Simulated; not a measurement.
In MnAl (CsCl type) the Mn atom of the primitive cell, with all its periodic images, is moved by 0.02 Å along x.

```
CELL_PARAMETERS angstrom
2.94000 0.00000 0.00000
0.00000 2.94000 0.00000
0.00000 0.00000 2.94000
ATOMIC_POSITIONS crystal
Mn 0.00680 0.00000 0.00000
Al 0.50000 0.50000 0.50000
```

Computed with PBE, all-electron LAPW, point nucleus.

k-mesh 8×8×8 Γ-centred; Fermi–Dirac smearing of 0.1 eV; no spin polarisation.

Question: What force results, and what does it mean for the zone-centre vibration?

Answer: The force on it along the displacement is -0.1519 eV/Å, a force constant of 7.60 eV/Å². The cell stands under a pressure of -3.9 GPa, which shifts the constant from its value at the relaxed volume. With the reduced mass of 18.09 u the zone-centre optical mode lies at 338 cm⁻¹ (10.13 THz) in this finite-step estimate.

| atom | Fx (eV/Å) | Fy (eV/Å) | Fz (eV/Å) |
| --- | --- | --- | --- |
| Mn1 | -0.1519 | 0.0000 | 0.0000 |
| Al2 | 0.1519 | 0.0000 | 0.0000 |

This cubic structure is a model: it isn't the usual form of the substance at ambient conditions, and such phases are metastable or hypothetical. The k-mesh is modest, so these values aren't fully converged in k. Spin polarisation is left out, and a magnetic state may lie lower.
